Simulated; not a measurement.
All numbers below come from an electronic-structure code, DFT PBE, scalar-relativistic, plane waves, PAW. Settings: cutoff 420 eV, Γ-centred meshes spaced at most about 0.3 Å⁻¹, and about 0.25 Å⁻¹ or finer for metals (2π included), Gaussian smearing. No spin polarisation.

Temperature and zero-point effects are left out.

Two forms of AlInAsP3 were relaxed alike.

A.

```xyz
6
Lattice="5.1942 0.0000 0.0000 -2.5971 4.4983 0.0000 0.0000 0.0000 5.1962" Properties=species:S:1:pos:R:3 pbc="T T T"
Al    0.0000    0.0000    0.0000
In    2.5971    1.4994    0.0000
P     1.0964    0.6330    2.5981
P     4.0978    0.6330    2.5981
P     2.5971    3.2323    2.5981
As    0.0000    2.9989    0.0000
```

B.

```xyz
6
Lattice="5.4670 0.0000 0.0000 -2.7335 4.7346 0.0000 0.0000 0.0000 5.1617" Properties=species:S:1:pos:R:3 pbc="T T T"
Al    2.7335    1.5782    0.0000
In    0.0000    0.0000    0.0000
P     1.1045    3.7941    2.5808
P    -1.1045    3.7941    2.5808
P     0.0000    1.8810    2.5808
As    0.0000    3.1564    0.0000
```

Question: Which arrangement of the elements on these sites is preferred, and by what margin?

Answer: A is lower, by 103 meV/atom. The two share one framework of sites and differ in which element sits where. A has space group P-6m2 (No. 187), 20.2 Å³/atom and no gap on its mesh; B has space group P-6m2 (No. 187), 22.3 Å³/atom and no gap. The shortest distance is 2.19 Å (P–P) in A and 2.21 Å (P–P) in B. A and B both hold P–P units of three or more atoms. The denser one is the lower, and pressure would at first widen the difference. Even the lower one lies +0.34 eV/atom against the reference forms of the elements (uncorrected), so neither is stable at this level. In A, Al is surrounded by 6 P at 2.89 Å, 3 As at 3.00 Å and 3 In at 3.00 Å; In is surrounded by 3 As at 3.00 Å, 3 Al at 3.00 Å and 6 P at 3.12 Å; P is surrounded by 2 P at 2.19 Å, 2 Al at 2.89 Å, 2 P at 3.00 Å and 2 In at 3.12 Å; As is surrounded by 3 In at 3.00 Å and 3 Al at 3.00 Å. In B, Al is surrounded by 3 As at 3.16 Å and 3 In at 3.16 Å; In is surrounded by 3 Al at 3.16 Å, 3 As at 3.16 Å and 6 P at 3.19 Å; around P lie 2 P at 2.21 Å, 2 As at 2.88 Å and 2 In at 3.19 Å; around As lie 6 P at 2.88 Å, 3 Al at 3.16 Å and 3 In at 3.16 Å. Both come from invented guesses. The lowest form computed isn't among them: it has space group P4mm (No. 99), 19.9 Å³/atom and lies 153 meV/atom below the best shown.
